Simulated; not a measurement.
# FePO4, one structure, two calculations

Cell: a refined structure from the COD whose atoms were relaxed with PBE, the cell held.

```cif
data_structure
_symmetry_space_group_name_H-M 'P 1'
_symmetry_Int_Tables_number 1
_cell_length_a 5.0270
_cell_length_b 5.0270
_cell_length_c 11.2340
_cell_angle_alpha 90.000
_cell_angle_beta 90.000
_cell_angle_gamma 120.000
_cell_volume 245.86
loop_
_atom_site_label
_atom_site_type_symbol
_atom_site_fract_x
_atom_site_fract_y
_atom_site_fract_z
_atom_site_occupancy
Fe1 Fe 0.45295 0.00000 0.33333 1
Fe2 Fe 0.00000 0.45295 0.66667 1
Fe3 Fe 0.54705 0.54705 0.00000 1
P4 P 0.45125 0.00000 0.83333 1
P5 P 0.00000 0.45125 0.16667 1
P6 P 0.54875 0.54875 0.50000 1
O7 O 0.41344 0.32428 0.39340 1
O8 O 0.67572 0.08916 0.72673 1
O9 O 0.91084 0.58656 0.06007 1
O10 O 0.32428 0.41344 0.60660 1
O11 O 0.08916 0.67572 0.27327 1
O12 O 0.58656 0.91084 0.93993 1
O13 O 0.40526 0.26990 0.87163 1
O14 O 0.73010 0.13536 0.20496 1
O15 O 0.86464 0.59474 0.53829 1
O16 O 0.26990 0.40526 0.12837 1
O17 O 0.13536 0.73010 0.79504 1
O18 O 0.59474 0.86464 0.46171 1
```

Atoms are numbered from 1 in the order listed; like atoms form one site, named after its first atom.

First run. Computed with an electronic-structure code: DFT, PBE, plane waves and PAW, scalar-relativistic, collinear spin, 420 eV cutoff, Γ-centred 6×6×2 k-points, Fermi–Dirac smearing 0.02 eV. Start moments as typed (μB): 5 5 -5 0 0 0 0 0 0 0 0 0 0 0 0 0 0 0 by atom. The program fits them to the shells of the files, so those used differ somewhat.

```json
{"site": "Fe1", "atom": "1", "V_zz (10²¹ V/m²)": "2.61", "η": "0.24", "m (μB)": "3.61"}
{"site": "Fe3", "atom": "3", "V_zz (10²¹ V/m²)": "2.57", "η": "0.20", "m (μB)": "-3.59"}
{"site": "P4", "atom": "4", "V_zz (10²¹ V/m²)": "-0.33", "η": "0.28", "m (μB)": "0.00"}
{"site": "P6", "atom": "6", "V_zz (10²¹ V/m²)": "-0.37", "η": "0.02", "m (μB)": "0.02"}
{"site": "O7", "atom": "7", "V_zz (10²¹ V/m²)": "9.45", "η": "0.24", "m (μB)": "0.15"}
{"site": "O8", "atom": "8", "V_zz (10²¹ V/m²)": "9.36", "η": "0.23", "m (μB)": "0.12"}
{"site": "O13", "atom": "13", "V_zz (10²¹ V/m²)": "9.40", "η": "0.22", "m (μB)": "-0.13"}
{"site": "O15", "atom": "15", "V_zz (10²¹ V/m²)": "9.37", "η": "0.23", "m (μB)": "0.15"}
```

Second run. The same atoms and settings, except that a Hubbard term is added (U = 4.0 eV on Fe d).

Q: Given the first result, estimate the second.

A: 

```json
{"site": "Fe1", "atom": "1", "V_zz": "3.06", "η": "0.33", "change of V_zz": "+0.45", "m (μB)": "3.76"}
{"site": "Fe3", "atom": "3", "V_zz": "3.05", "η": "0.31", "change of V_zz": "+0.48", "m (μB)": "-3.76"}
{"site": "P4", "atom": "4", "V_zz": "-0.34", "η": "0.02", "change of V_zz": "-0.01", "m (μB)": "0.00"}
{"site": "P6", "atom": "6", "V_zz": "-0.36", "η": "0.14", "change of V_zz": "+0.01", "m (μB)": "0.02"}
{"site": "O7", "atom": "7", "V_zz": "9.73", "η": "0.28", "change of V_zz": "+0.28", "m (μB)": "0.12"}
{"site": "O8", "atom": "8", "V_zz": "9.68", "η": "0.28", "change of V_zz": "+0.32", "m (μB)": "0.10"}
{"site": "O13", "atom": "13", "V_zz": "9.70", "η": "0.24", "change of V_zz": "+0.30", "m (μB)": "-0.10"}
{"site": "O15", "atom": "15", "V_zz": "9.68", "η": "0.24", "change of V_zz": "+0.31", "m (μB)": "0.12"}
```

The largest change of V_zz is on Fe3, from 2.57 to 3.05. In per cent, |V_zz| changes by +17 to +19 on Fe, +3 on O (all sites that start above 0.5). Where |V_zz| stays above 0.1, η moves most on P4, from 0.28 to 0.02. The absolute magnetisation of the cell goes from 14.6 to 14.8 μB. Isomer shifts (Fe against α-Fe, from the density at the nucleus and a line fitted to measured compounds for each functional; the lines scatter by about 0.1 mm/s, so smaller changes between functionals mean little): Fe1 0.46 → 0.28 mm/s; Fe3 0.47 → 0.28 mm/s.

With these PAW files V_zz is typically within 2 to 3 % of all-electron values, but misses above 10 % occur on Fe. The magnetic order is the one that the run reached from its start moments, not necessarily the measured one.
For the first run: The program didn't check the stability of this electronic state in full, so a lower one may lie near.

Of two timed runs behind this (inputs of 18 atoms), the shorter took 68 s of wall time and the longer 1.8 min, on 4 threads of Intel Xeon Platinum 8259CL (Skylake/Cascade Lake). Launch command: `dft run input.yaml --threads 4 --pin off --max-ram 10240MiB --backend cpu --events-out ev --progress --plain --runs-dir out`. The hosts were shared, and the program was a development build.
